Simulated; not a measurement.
YbS: frozen-core PAW against all-electron methods

```
Yb S
1.0
     4.73351    0.00000    0.00000
    -2.36675    4.09934    0.00000
     0.00000    0.00000    5.57130
Yb S
2 2
Direct
  0.33333 0.66667 0.93801
  0.66667 0.33333 0.43801
  0.33333 0.66667 0.43799
  0.66667 0.33333 0.93799
```

Atom numbers follow the list: Yb1, Yb2, S3, S4.

The cell was built from the wurtzite type and relaxed in the same program, and has space group P6_3/mmc; it needn't be a known or the stable phase. The relaxation left the symmetry of that type.

Semilocal functionals without a Hubbard term describe localised f shells poorly; where the shell is localised, the real material differs.

Spin–orbit coupling is left out, though it moves levels of the heavy atoms by tenths of an eV or more.

All numbers are computed: DFT, PBE, PAW with the program's default frozen-core files, scalar-relativistic; DFT, PBE, all-electron PAW with datasets made for the crystal, scalar-relativistic; DFT, PBE, all-electron LAPW, scalar-relativistic.

For PAW: a Γ-centred 9×9×5 k mesh, Fermi–Dirac smearing of 0.05 eV, cutoff 420 eV, no spin polarisation. The crystal-made all-electron datasets (AE datasets) take a cutoff of 280 eV at this cell. LAPW targets a basis error of 0.5 meV/atom. The runs share mesh, smearing and spin set-up. Plane-wave (PAW) pressures include the program's estimate of the Pulay term.

Stress and pressure are positive in compression.

No spin–orbit coupling: at heavy atoms the gradients can be off by tens of per cent for that reason.

In a metal, gradients converge slowly with the k mesh: the values move by tens of per cent from one mesh to another, at times in sign, so only the comparison on one mesh counts.

Levels count from the Fermi level.

| quantity | PAW | AE datasets | LAPW |
| --- | --- | --- | --- |
| pressure (GPa) | 0.01 | 0.03 | 0.03 |
| stress xx (GPa) | 0.03 | 0.05 | 0.05 |
| stress zz (GPa) | -0.03 | -0.01 | -0.01 |
| highest filled level at Γ (eV) | -0.048 | -0.048 | -0.048 |
| lowest empty level at Γ (eV) | 0.308 | 0.308 | 0.309 |
| highest filled level at K (eV) | -0.184 | -0.184 | -0.184 |
| lowest empty level at K (eV) | 0.262 | 0.264 | 0.264 |
| highest filled level at A (eV) | -0.319 | -0.319 | -0.319 |
| lowest empty level at A (eV) | 1.485 | 1.487 | 1.487 |
| field gradient Vzz at Yb1 (10²¹ V/m²) | ? | ? | – |

**Question.** Give the missing entry: row "field gradient Vzz at Yb1 (10²¹ V/m²)", column "AE datasets".

**Answer.** -7.22.

**Question.** Fill in "PAW" for the row "field gradient Vzz at Yb1 (10²¹ V/m²)".

**Answer.** -7.15.

Timing: 3 timed runs behind this (inputs of 4 atoms) took 50 s to 3.5 min of wall time each, on one thread (processor not recorded). The program was a development build.
